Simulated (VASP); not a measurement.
Here is a VASP 6.6.1 calculation.

Contents of INCAR:

```
SYSTEM = BH3
  ALGO = Normal
  EDIFF = 1E-6
  ENCUT = 520
  ISIF = 2
  ISMEAR = 0
  LASPH = .True.
  LCHARG = .False.
  LMIXTAU = .True.
  LREAL = .False.
  LWAVE = .False.
  METAGGA = R2SCAN
  NELM = 60
  PREC = Accurate
  SIGMA = 0.01
```

KPOINTS

```
k-points
0
Gamma
  1 1 1
  0 0 0
```

File POSCAR:

```
BH3
1.0
   11.0000000000      0.0000000000      0.0000000000
    0.0000000000     11.0000000000      0.0000000000
    0.0000000000      0.0000000000     11.0000000000
B H
1 3
Cartesian
    5.3680000000      5.7193500100      5.5579499800
    6.3362999700      6.1161500400      6.1318500100
    5.0778999700      4.5626499600      5.6060500100
    4.6896999600      6.4793500200      4.9361500100
```

Potentials or basis: VASP PAW PBE potentials, release 64 (B, H).

The run is started by

```console
$ cat potpaw_PBE.64/B/POTCAR potpaw_PBE.64/H/POTCAR > POTCAR
$ mpirun -np 1 vasp_gam > vasp.out
```

Q: Predict the gap between the frontier levels.

A: 6.27 eV.

Q: Predict the largest force.

A: 0.072 eV/Å.

Forces on the atoms (eV/Å):
```
B    0.000  0.000  0.001
H   -0.058 -0.024 -0.034
H    0.018  0.069 -0.003
H    0.041 -0.045  0.036
```

Caveat: the PAW data sets were made with another functional, which shifts forces and pressure a little. r2SCAN opens gaps a little over a GGA but as a rule still falls short of measured ones.

Run time: the r2SCAN single point behind this (4 atoms in its input) took 6.6 min of wall time on one MPI rank of Intel Xeon Platinum 8488C (Sapphire Rapids). The host was shared, so the time is rough.
